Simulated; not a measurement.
Level of theory: DFT PBE, scalar-relativistic, plane waves, PAW. Settings: cutoff 420 eV, Γ-centred meshes spaced at most about 0.3 Å⁻¹, and about 0.25 Å⁻¹ or finer for metals (2π included), Gaussian smearing. No spin polarisation.

Each guess is relaxed in cell and atoms at zero pressure, on a coarse mesh first where it starts far from rest and then on a converged one. The steps can't lower the symmetry of the start, but it can rise. Energies are static (0 K, no zero-point motion).

Two unrelaxed guesses for Ir2Rh3:

A.

```
Ir Rh
1.0
     2.66713    0.00000    0.00000
    -1.33357    2.30981    0.00000
     0.00000    0.00000   22.44073
Ir Rh
4 6
Direct
  0.33333 0.66667 0.90000
  0.33333 0.66667 0.10000
  0.33333 0.66667 0.50000
  0.66667 0.33333 0.00000
  0.33333 0.66667 0.30000
  0.33333 0.66667 0.70000
  0.66667 0.33333 0.80000
  0.66667 0.33333 0.20000
  0.66667 0.33333 0.40000
  0.66667 0.33333 0.60000
```

B.

```
Ir Rh
1.0
     2.70898    0.00000    0.00000
    -1.35449    2.34604    0.00000
     0.00000    0.00000   21.75286
Ir Rh
4 6
Direct
  0.33333 0.66667 0.65000
  0.33333 0.66667 0.85000
  0.66667 0.33333 0.15000
  0.66667 0.33333 0.35000
  0.33333 0.66667 0.05000
  0.33333 0.66667 0.25000
  0.33333 0.66667 0.45000
  0.66667 0.33333 0.55000
  0.66667 0.33333 0.75000
  0.66667 0.33333 0.95000
```

Question: Where do they end, and which end is lower?

Answer: B ends lower, by 12 meV/atom. A: P-6m2 at 13.8 Å³/atom → P-6m2 at 14.3 Å³/atom; B: P6_3/mmc at 13.8 Å³/atom → P6_3/mmc at 14.3 Å³/atom. Counting all near atoms (those within 1.25 times the shortest distance at each site), the end of A and the end of B both have Ir 12, Rh 12. End of A. Conventional cell: a = 2.735 Å, c = 22.052 Å. Ir on a site of symmetry 3m has 3 Rh at 2.71 Å and 9 Ir at 2.73–2.74 Å; around Ir on a site of symmetry -6m2 lie 6 Rh at 2.70 Å and 6 Ir at 2.74 Å; Rh on its first site has 12 Rh at 2.71–2.74 Å; 3 more sites not described. End of B. Conventional cell: a = 2.735 Å, c = 22.028 Å. Ir has 6 Rh at 2.70–2.72 Å and 6 Ir at 2.74 Å; Rh on a site of symmetry 3m is surrounded by 3 Ir at 2.70 Å and 9 Rh at 2.72–2.74 Å; around Rh on a site of symmetry -6m2 lie 6 Ir at 2.72 Å and 6 Rh at 2.74 Å.

Ends held by symmetry can be saddle points. Even the lowest of the cells shown lies +0.03 eV/atom against the elements. For metals, differences of a few meV/atom aren't resolved. Spin–orbit coupling, which can matter for Ir, is left out. Some structure types and database cells were kept out of the candidates from the start, so a known form may be missing.
